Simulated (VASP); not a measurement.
# AlAs (zincblende): a LDA relaxation of cell and atoms in VASP

INCAR

```
PREC = Accurate
ISMEAR = -1
ENCUT = 600
EDIFF = 1E-7
SIGMA = 0.02
NSW = 40
IBRION = 2
LCHARG = .FALSE.
LREAL = .FALSE.
ISIF = 3
LWAVE = .FALSE.
EDIFFG = -5E-3
NBANDS = 11
GGA = CA
LASPH = .TRUE.
NELM = 120
```

KPOINTS

```
KPOINTS created by Atomic Simulation Environment
0
Gamma
8 8 8
0 0 0
```

POSCAR

```
Al As
 1.0000000000000000
    -0.0000000000000000    2.8641573806812399    2.8641573806812399
     2.8641573806812399    0.0000000000000000    2.8641573806812399
     2.8641573806812399    2.8641573806812399    0.0000000000000000
 Al  As
   1   1
Cartesian
  0.0000000000000000 -0.0000000000000000 -0.0000000000000000
  1.4320786903406197  1.4320786903406197  1.4320786903406197
```

VASP ran with the recommended LDA PAW datasets (8 valence electrons in the cell).

OSZICAR

```
N       E                     dE             d eps       ncg     rms          rms(c)
DAV:   1     0.145188770359E+02    0.14519E+02   -0.33416E+03   638   0.631E+02
DAV:   2    -0.963368108580E+01   -0.24153E+02   -0.22716E+02   746   0.895E+01
DAV:   3    -0.107871410275E+02   -0.11535E+01   -0.11518E+01   827   0.202E+01
DAV:   4    -0.107951914957E+02   -0.80505E-02   -0.80499E-02   733   0.197E+00
DAV:   5    -0.107952995316E+02   -0.10804E-03   -0.10803E-03   769   0.220E-01    0.325E+00
DAV:   6    -0.105468258191E+02    0.24847E+00   -0.42166E-01   695   0.228E+00    0.182E+00
DAV:   7    -0.104947586578E+02    0.52067E-01   -0.17517E-01   762   0.157E+00    0.652E-01
DAV:   8    -0.104910122662E+02    0.37464E-02   -0.13160E-02   704   0.517E-01    0.955E-02
DAV:   9    -0.104909549139E+02    0.57352E-04   -0.84140E-04   725   0.142E-01    0.433E-02
DAV:  10    -0.104909693940E+02   -0.14480E-04   -0.30077E-05   716   0.297E-02    0.125E-02
DAV:  11    -0.104909717356E+02   -0.23417E-05   -0.63903E-06   739   0.115E-02    0.593E-03
DAV:  12    -0.104909713360E+02    0.39966E-06   -0.15645E-06   731   0.485E-03    0.872E-04
DAV:  13    -0.104909713439E+02   -0.79034E-08   -0.57137E-08   406   0.142E-03
   1 F= -.10490971E+02 E0= -.10490971E+02  d E =-.104910E+02
       N       E                     dE             d eps       ncg     rms          rms(c)
DAV:   1    -0.105719802146E+02   -0.81009E-01   -0.14465E+00   707   0.532E+00    0.123E+00
DAV:   2    -0.105223755469E+02    0.49605E-01   -0.91662E-02   695   0.137E+00    0.592E-01
DAV:   3    -0.105098025862E+02    0.12573E-01   -0.44273E-02   692   0.834E-01    0.257E-01
DAV:   4    -0.105091298538E+02    0.67273E-03   -0.16548E-03   704   0.203E-01    0.158E-01
DAV:   5    -0.105089172154E+02    0.21264E-03   -0.25580E-04   743   0.732E-02    0.701E-02
DAV:   6    -0.105089147166E+02    0.24989E-05   -0.84989E-06   726   0.169E-02    0.172E-02
DAV:   7    -0.105089143820E+02    0.33456E-06   -0.20749E-06   722   0.583E-03    0.117E-03
DAV:   8    -0.105089143833E+02   -0.13171E-08   -0.60759E-08   385   0.158E-03
   2 F= -.10508914E+02 E0= -.10508914E+02  d E =-.179430E-01
       N       E                     dE             d eps       ncg     rms          rms(c)
DAV:   1    -0.105206515253E+02   -0.11737E-01   -0.14192E-01   713   0.162E+00    0.377E-01
DAV:   2    -0.105156197089E+02    0.50318E-02   -0.98134E-03   692   0.445E-01    0.183E-01
DAV:   3    -0.105143911894E+02    0.12285E-02   -0.42679E-03   710   0.259E-01    0.677E-02
DAV:   4    -0.105143148546E+02    0.76335E-04   -0.16874E-04   707   0.641E-02    0.417E-02
DAV:   5    -0.105142964382E+02    0.18416E-04   -0.24128E-05   752   0.225E-02    0.205E-02
DAV:   6    -0.105142963138E+02    0.12436E-06   -0.69581E-07   720   0.506E-03    0.447E-03
DAV:   7    -0.105142962739E+02    0.39949E-07   -0.20675E-07   503   0.180E-03
   3 F= -.10514296E+02 E0= -.10514296E+02  d E =-.233249E-01
```

From OUTCAR

```
k-points           NKPTS =     29   k-points in BZ     NKDIM =     29   number of bands    NBANDS=     11

   NELECT =       8.0000    total number of electrons

   dimension x,y,z NGX =    32 NGY =   32 NGZ =   32
   dimension x,y,z NGXF=    64 NGYF=   64 NGZF=   64

  energy-cutoff  :      600.00
  volume of cell :       44.80
      direct lattice vectors                 reciprocal lattice vectors
    -0.000000000  2.818883515  2.818883515    -0.177375190  0.177375190  0.177375190
     2.818883515  0.000000000  2.818883515     0.177375190 -0.177375190  0.177375190
     2.818883515  2.818883515 -0.000000000     0.177375190  0.177375190 -0.177375190

 k-points in reciprocal lattice and weights: KPOINTS created by Atomic Simulation Env
   0.00000000  0.00000000  0.00000000       0.002
   0.12500000  0.00000000  0.00000000       0.016
   0.25000000  0.00000000  0.00000000       0.016
   0.37500000  0.00000000  0.00000000       0.016
   0.50000000  0.00000000  0.00000000       0.008
   0.12500000  0.12500000  0.00000000       0.012
   0.25000000  0.12500000  0.00000000       0.047
   0.37500000  0.12500000  0.00000000       0.047
   ...

 E-fermi :   4.3333

 k-point     1 :       0.0000    0.0000    0.0000
  band No.  band energies     occupation
      1      -8.0750      2.00000
      2       3.8879      2.00000
      3       3.8879      2.00000
      4       3.8879      2.00000
      5       5.8681      0.00000
      6       8.1544      0.00000
      7       8.1544      0.00000
      8       8.1544      0.00000
      9      12.5830      0.00000
     10      12.9456      0.00000
     11      12.9456      0.00000

 k-point     2 :       0.1250    0.0000    0.0000
  band No.  band energies     occupation
      1      -7.9201      2.00000
      2       2.4314      2.00000
      3       3.7246      2.00000
      4       3.7246      2.00000
      5       6.6290      0.00000
      6       8.4386      0.00000
      7       8.4386      0.00000
      8       8.5485      0.00000
      9      12.3068      0.00000
     10      12.3068      0.00000
     11      13.3194      0.00000

 k-point     3 :       0.2500    0.0000    0.0000
  band No.  band energies     occupation
      1      -7.4895      2.00000
      2       0.4499      2.00000
      3       3.4033      2.00000
      4       3.4033      2.00000
      5       6.4394      0.00000
      6       8.7774      0.00000
      7       8.7774      0.00000
      8      10.2899      0.00000
      9      12.1915      0.00000
     10      12.1915      0.00000
     11      13.1390      0.00000

 k-point     4 :       0.3750    0.0000    0.0000
  band No.  band energies     occupation
      1      -6.9311      2.00000
      2      -1.1177      2.00000
      3       3.1474      2.00000
      4       3.1474      2.00000
      5       6.0880      0.00000
      6       8.6533      0.00000
      7       8.6533      0.00000
      8      11.4884      0.00000
      9      13.4983      0.00000
     10      13.4983      0.00000
     11      13.5252      0.00000

 k-point     5 :       0.5000    0.0000    0.0000
  band No.  band energies     occupation
      1      -6.6315      2.00000
      2      -1.7629      2.00000
      3       3.0546      2.00000
      4       3.0546      2.00000
      5       5.9564      0.00000
      6       8.5329      0.00000
      7       8.5329      0.00000
      8      11.4963      0.00000
      9      14.9719      0.00000
     10      15.4347      0.00000
     11      15.4347      0.00000

 k-point     6 :       0.1250    0.1250    0.0000
  band No.  band energies     occupation
      1      -7.8680      2.00000
      2       2.4803      2.00000
      3       3.3796      2.00000
      4       3.3796      2.00000
      5       7.3131      0.00000
      6       7.4829      0.00000
      7       8.9711      0.00000
      8       8.9711      0.00000
      9      11.2315      0.00000
     10      13.2211      0.00000
     11      13.7109      0.00000

 k-point     7 :       0.2500    0.1250    0.0000
  band No.  band energies     occupation
      1      -7.5270      2.00000
      2       0.9657      2.00000
      3       2.9892      2.00000
      4       3.0247      2.00000
      5       7.1792      0.00000
      6       7.9939      0.00000
      7       9.4867      0.00000
      8       9.5836      0.00000
      9      11.4075      0.00000
     10      13.2448      0.00000
     11      14.4407      0.00000

 k-point     8 :       0.3750    0.1250    0.0000
  band No.  band energies     occupation
      1      -6.9969      2.00000
      2      -0.6256      2.00000
      3       2.5412      2.00000
      4       2.7656      2.00000
      5       6.8888      0.00000
      6       8.3966      0.00000
      7       9.5317      0.00000
      8      10.0509      0.00000
      9      12.9757      0.00000
     10      14.2483      0.00000
     11      14.2891      0.00000

 k-point     9 :       0.5000    0.1250    0.0000
  band No.  band energies     occupation
      1      -6.5702      2.00000
      2      -1.5728      2.00000
      3       2.1561      2.00000
      4       2.7785      2.00000
      5       6.7509      0.00000
      6       8.3024      0.00000
      7       9.1834      0.00000
      8      11.6534      0.00000
      9      13.2725      0.00000
     10      15.3130      0.00000
     11      15.4570      0.00000

 k-point    10 :      -0.3750    0.1250    0.0000
  band No.  band energies     occupation
      1      -6.6744      2.00000
      2      -1.3576      2.00000
      3       2.0128      2.00000
      4       3.0157      2.00000
      5       6.8602      0.00000
      6       8.4445      0.00000
      7       8.9921      0.00000
      8      11.7778      0.00000
      9      13.0302      0.00000
     10      13.6964      0.00000
     11      15.3235      0.00000

 k-point    11 :      -0.2500    0.1250    0.0000
  band No.  band energies     occupation
      1      -7.1862      2.00000
      2      -0.1356      2.00000
      3       2.1878      2.00000
      4       3.3942      2.00000
      5       7.1680      0.00000
      6       8.7433      0.00000
      7       8.9052      0.00000
      8      10.2912      0.00000
      9      11.4869      0.00000
     10      13.6198      0.00000
     11      14.7936      0.00000

 k-point    12 :      -0.1250    0.1250    0.0000
  band No.  band energies     occupation
      1      -7.6718      2.00000
      2       1.4007      2.00000
      3       2.8083      2.00000
      4       3.7237      2.00000
      5       7.2951      0.00000
      6       8.2906      0.00000
      7       8.5497      0.00000
      8       9.5968      0.00000
      9      11.3569      0.00000
     10      12.5833      0.00000
     11      14.4075      0.00000

 k-point    13 :       0.2500    0.2500    0.0000
  band No.  band energies     occupation
      1      -7.2876      2.00000
      2       0.6348      2.00000
      3       2.5238      2.00000
      4       2.5238      2.00000
      5       6.3907      0.00000
      6       7.5922      0.00000
      7      10.7137      0.00000
      8      10.7137      0.00000
      9      11.2888      0.00000
     10      14.0460      0.00000
     11      16.0269      0.00000

 k-point    14 :       0.3750    0.2500    0.0000
  band No.  band energies     occupation
      1      -6.8404      2.00000
      2      -0.3927      2.00000
      3       1.8890      2.00000
      4       2.2498      2.00000
      5       6.3179      0.00000
      6       7.5855      0.00000
      7      10.5070      0.00000
      8      11.1559      0.00000
      9      13.4892      0.00000
     10      14.9507      0.00000
     11      16.2290      0.00000

 k-point    15 :       0.5000    0.2500    0.0000
  band No.  band energies     occupation
      1      -6.3985      2.00000
      2      -1.2186      2.00000
      3       1.1030      2.00000
      4       2.2496      2.00000
      5       6.3583      0.00000
      6       9.0079      0.00000
      7      10.2261      0.00000
      8      10.8092      0.00000
      9      14.1625      0.00000
     10      15.3376      0.00000
     11      16.7588      0.00000

 k-point    16 :      -0.3750    0.2500    0.0000
  band No.  band energies     occupation
      1      -6.3344      2.00000
      2      -1.2972      2.00000
      3       0.6774      2.00000
      4       2.5203      2.00000
      5       6.6581      0.00000
      6       9.7259      0.00000
      7      10.3740      0.00000
      8      11.3828      0.00000
      9      12.4265      0.00000
     10      12.9703      0.00000
     11      16.4632      0.00000

 ...

  Total       -0.0001667     -0.0001667     -0.0001667      0.0000000      0.0000000      0.0000000
  in kB       -0.0059609     -0.0059609     -0.0059609      0.0000000      0.0000000      0.0000000
  external PRESSURE =      -0.0059609 kB  Pullay stress =       0.0000000 kB

 POSITION                                       TOTAL-FORCE (eV/Angst)
 -----------------------------------------------------------------------------------
      0.00000      0.00000      0.00000        -0.000000     -0.000000     -0.000000
      1.40944      1.40944      1.40944         0.000000      0.000000      0.000000
 -----------------------------------------------------------------------------------
    total drift:                                0.000000      0.000000      0.000000

  FREE ENERGIE OF THE ION-ELECTRON SYSTEM (eV)
  ---------------------------------------------------
  free  energy   TOTEN  =       -10.5142962739 eV

  energy  without entropy=      -10.5142962739  energy(sigma->0) =      -10.51429627
```

CONTCAR

```
Al As
   1.00000000000000
    -0.0000000000000000    2.8188835145887849    2.8188835145887849
     2.8188835145887849    0.0000000000000000    2.8188835145887849
     2.8188835145887849    2.8188835145887849   -0.0000000000000000
  Al              As
     1     1
Direct
     0.0000000000000000    0.0000000000000000    0.0000000000000000
     0.2500000000000000    0.2500000000000000    0.2500000000000000

  0.00000000E+00  0.00000000E+00  0.00000000E+00
  0.00000000E+00  0.00000000E+00  0.00000000E+00
```

```
relaxed cell vector lengths : 3.987, 3.987, 3.987 Å
relaxed cell volume         : 44.80 Å³
```
